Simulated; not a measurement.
# Relaxation of Lu2MgS4, part 2 of 2

Aim: in Lu2MgS4, a known structure type filled with other elements, at an estimated volume, relax cell and atoms, then read levels, charges and fields where it ends.

DFT, r2SCAN, no spin polarisation, plane waves, PAW. Relaxing cell and atoms.

## Step 6: Maps of the fields

Maps in the plane spanned by a and c at height 0.382 along b (axes of the input's cell), one cell: a runs left to right (23 points from zero), c bottom to top (23 points), 60° apart. Near the nuclei they are pseudo-fields.

Valence density. Ten steps from '0' (0.02 e/Å³) to '9' (1.15 e/Å³), finer at the low end (step k begins (100^(k/10) - 1)/99 of the way up):
```
52135799998631246899997
74235799999853246899899
86434689749975335799189
97533579979986434689999
97533468999986533568999
87543346799986533356788
65433334577776533334566
44333334455655443333344
22234455444444445554322
00134667654333456676531
10135788876433457888753
31135799998643467999986
53225799999864457999998
75324689749975457997499
86433579979986445799799
87533468999987544689999
86544456789986533467899
76545544567766433345677
54434543345554333333455
32233443322333333433333
11124555431101234555421
10124677653100245777642
31135788875310246899875
```

ELF. Ten even steps from '0' (0.00) to '9' (0.90):
```
61027999999830058998898
85016997369972038982179
98203898006995016994018
99501699503997203899428
99610279976998400489989
98610027999998400048999
87410002688886300003688
54100000135553100000135
11001343211111113442000
00014788751000146888520
00026899986200158999973
40027999998720158999998
73016997358861158963599
97105898005985138970069
98301799603997216995039
99400189987998302799879
99400018999998400279999
98400001789987300026899
75200000156764100001367
21000000001221001110012
00013444310000014665200
00015899873000147899851
20027999997400158999986
```

Atoms within 0.2 Å of the plane, in fractions of a and c: S at (0.38, 0.38), S at (0.38, 0.86), S at (0.87, 0.87), S at (0.86, 0.38).

Along short contacts, where the density is least:

| contact | length (Å) | minimum at (fraction) | density (e/Å³) | ELF |
| --- | --- | --- | --- | --- |
| S12–Mg13 | 2.478 | deep in a PAW sphere | – | – |
| Lu3–S5 | 2.676 | 0.47 | 0.330 | 0.20 |

```
fraction  S12–Mg13  Lu3–S5
     0.2      1.14    9.61
     0.3      1.06    1.97
     0.4     0.635   0.467
     0.5     0.349   0.339
     0.6     0.221   0.542
     0.7     0.403   0.968
     0.8      4.58    1.18
```

(Smooth valence density in e/Å³ at fractions of each contact.)

## Step 7: Summary of results

This closing draws on all 2 parts.

```
                                      quantity                                                                      value
                                         moves                                                                          3
                                 energy gained                                                             140.6 meV/atom
                                  largest move                                                               0.25 Å (S12)
          space group (0.01 Å), before / after                                                              P1 / I4_1/amd
                                          cell  a = 7.742 Å, b = 7.743 Å, c = 7.745 Å, α = 59.96°, β = 59.97°, γ = 60.03°
                                        volume                                                     23.44 Å³/atom (-4.2 %)
                           pressure at the end                                                                  -0.01 GPa
formation energy (elements from separate runs)                                                              -2.16 eV/atom
                                    gap (mesh)                                                            2.61 eV, direct
```

What this shows: The volume shrank by 4.2 %, and the largest move of an atom is 0.25 Å apart from the change of the cell; the energy fell by 140.6 meV per atom. Within 0.01 Å the space group went from P1 to I4_1/amd. There is a gap of 2.61 eV, direct at the points sampled; within 0.7 eV of the edges the states project mainly on S p (92 %) below and Lu d (71 %) above. Gaps from semilocal functionals tend to lie below the measured ones. Against the elements' reference phases (Lu hcp, alpha-S8 (Fddd), Mg hcp; separate runs with the same functional) the formation energy is -2.16 eV per atom, so it holds against falling apart into elements.

Timing: the run behind this (14 atoms in its input) took 6.5 min on 2 threads of Intel Xeon Platinum 8259CL (Skylake/Cascade Lake), with a peak memory of 1.8 GiB. Launch command: `dft run input.yaml --threads 2 --pin off --max-ram 2560MiB --backend cpu --events-out ev --progress --plain --runs-dir out`. The host was shared, and the program was a development build.
